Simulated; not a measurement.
ScPt (CsCl-type structure)

Computed with an electronic-structure code (plane waves, PAW, 420 eV cutoff): PBE, scalar-relativistic, no spin polarisation, Γ-centred 8×8×4 mesh, 0.05 eV Gaussian smearing; PAW files: the program's generated set soft_2.

```xyz
4
Lattice="3.3049 0.0000 0.0000 0.0000 3.3049 0.0000 0.0000 0.0000 6.6097" Properties=species:S:1:pos:R:3 pbc="T T T"
Sc    0.0000    0.0000    0.0000
Pt    1.6524    1.6524    1.6524
Sc    0.0000    0.0000    3.3049
Pt    1.6524    1.6524    4.9573
```

The compound is reported in the structure type of the start.

The cell above (space group Pm-3m at a tolerance of 0.05 Å) comes from a relaxation within its symmetry on a finer mesh. All atoms were then moved at random (spread 0.10 Å) and the cell was relaxed without symmetry.

Is the structure a local minimum under this test?

It doesn't stay. The energy falls by 1.3 meV/atom and the symmetry goes from Pm-3m to P4/mmm (No. 123, tolerance 0.05 Å), with a volume change of -0.3 %. It stays metallic.

The relaxed cell:

```xyz
4
Lattice="3.3053 -0.0001 -0.0011 -0.0001 3.3518 -0.0010 -0.0021 -0.0020 6.4970" Properties=species:S:1:pos:R:3 pbc="T T T"
Sc    0.0549   -0.0608   -0.0087
Pt    1.7077    1.6152    1.6160
Sc    0.0551   -0.0607    3.2402
Pt    1.7067    1.6135    4.8651
```

Conventional cell at that tolerance: a = 3.33 Å, b = 3.33 Å, c = 3.25 Å, α = 90.00°, β = 90.00°, γ = 90.00°.

| step (a selection, trial steps included) | E − E(end) (meV/atom) |
| --- | --- |
| 1 | 78.6 |
| 2 | 32.0 |
| 3 | 0.4 |
| 4 | 0.0 |
| 5 | 0.0 |
| 6 | 0.0 |
| 7 | 1.2 |
| 8 | 0.0 |
| 9 | 0.0 |
| 10 | 0.0 |

No spin–orbit coupling, a notable omission for heavy elements. The k-mesh is coarse, so small energy differences aren't converged.

Wall times with 4 atoms in the input, where recorded: PBE single point, 2.5 s; PBE cell relaxation, 2.6 min. They ran on 2 threads of Arm Neoverse V2. Launch command: `dft run input.yaml --threads 2 --pin off --max-ram 2662MiB --backend cpu --events-out ev --progress --plain --runs-dir out`. This isn't a like-for-like benchmark. The hosts were shared, so the times are rough. The program was a development build.
